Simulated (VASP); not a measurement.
# Settings for W: energy along a vibration (SMASS = -2)

W, Fm-3m (no. 225), atoms displaced along the mode, 2 atoms in the cell. PBE, energy along a line of displacements; PAW potentials W_sv (PBE set). VASP 6.6.1.

Wanted: harmonic frequency within 1 %.

Space group without the displacement: Fm-3m (no. 225); Mode: longitudinal mode at X.

POSCAR:
```
W
1.0
    2.0300000000      2.0300000000      0.0000000000
   -2.0300000000      2.0300000000      0.0000000000
    0.0000000000      0.0000000000      4.0600000000
W
2
Direct
    0.0000000000      0.0000000000     -0.0098522167
    0.5000000000      0.5000000000      0.5098522167

    0.0000000000   0.0000000000   0.0100000000
    0.0000000000   0.0000000000  -0.0100000000
```

The series start from k mesh: 7 × 7 × 5; Cutoff (eV): 300; Step along the mode (Å): 0.02; Extrapolation between steps (IWAVPR): 11. Each series keeps the choices made before it, and each single choice may use up half of a tolerance.

## k mesh

| k mesh | Harmonic frequency (THz) | Time (s) |
|---|---|---|
| 3 × 3 × 2 | 4.797 | 12 |
| 4 × 4 × 3 | 4.647 | 18 |
| 5 × 5 × 4 | 6.021 | 26 |
| 7 × 7 × 5 | 6.428 | 52 |
| 8 × 8 × 6 | 5.986 | 79 |
| 10 × 10 × 8 | 5.909 | 152 |
| 13 × 13 × 10 (reference) | 5.947 | 309 |

Chosen: 13 × 13 × 10; the next looser run is off by more than half of the tolerance, so convergence isn't shown beyond this value.

## Cutoff (eV)

| Cutoff (eV) | Harmonic frequency (THz) | Time (s) |
|---|---|---|
| 160 | 4.993 | 151 |
| 200 | 5.951 | 214 |
| 230 | 5.955 | 218 |
| 260 | 5.943 | 292 |
| 300 | 5.947 | 309 |
| 340 (reference) | 5.956 | 405 |

Chosen: 200, the loosest value from which every tighter one stays within half of the tolerance.

## Extrapolation between steps (IWAVPR)

| Extrapolation between steps (IWAVPR) | Harmonic frequency (THz) | Time (s) |
|---|---|---|
| 11 | 5.951 | 214 |
| 12 | 5.951 | 154 |
| 0 | 5.951 | 273 |

Chosen: 12; it saves 59.2 s of 214.

## All choices together

| Input | Harmonic frequency (THz) | Time (s) |
|---|---|---|
| defaults on a coarse mesh (naive) | 5.039 | 3.4 |
| chosen settings | 5.951 | 154 |
| reference settings throughout | 5.948 | 435 |

The chosen settings stay within the tolerance of the reference run, but the reference itself isn't shown to be converged in: k mesh.

## The input

INCAR:
```
SYSTEM = W
  GGA = PE
  PREC = Accurate
  ENCUT = 200
  EDIFF = 1E-7
  ALGO = Normal
  LREAL = .False.
  LASPH = .True.
  ISMEAR = 1
  SIGMA = 0.15
  ISYM = 0
  LWAVE = .False.
  LCHARG = .False.
  IBRION = 0
  SMASS = -2
  POTIM = 1
  NSW = 9
  NELMIN = 4
  IWAVPR = 12
  KPAR = 2
```

KPOINTS:
```
Automatic mesh
0
Gamma
  13 13 10
  0 0 0
```

Commands:
```
cat potpaw_PBE.64/W_sv/POTCAR > POTCAR
mpirun -np 2 vasp_std > vasp.out
```

The chosen input took VASP 6.6.1 154 s on 2 cores (AMD EPYC 7R13 (Zen 3)), a shared host.
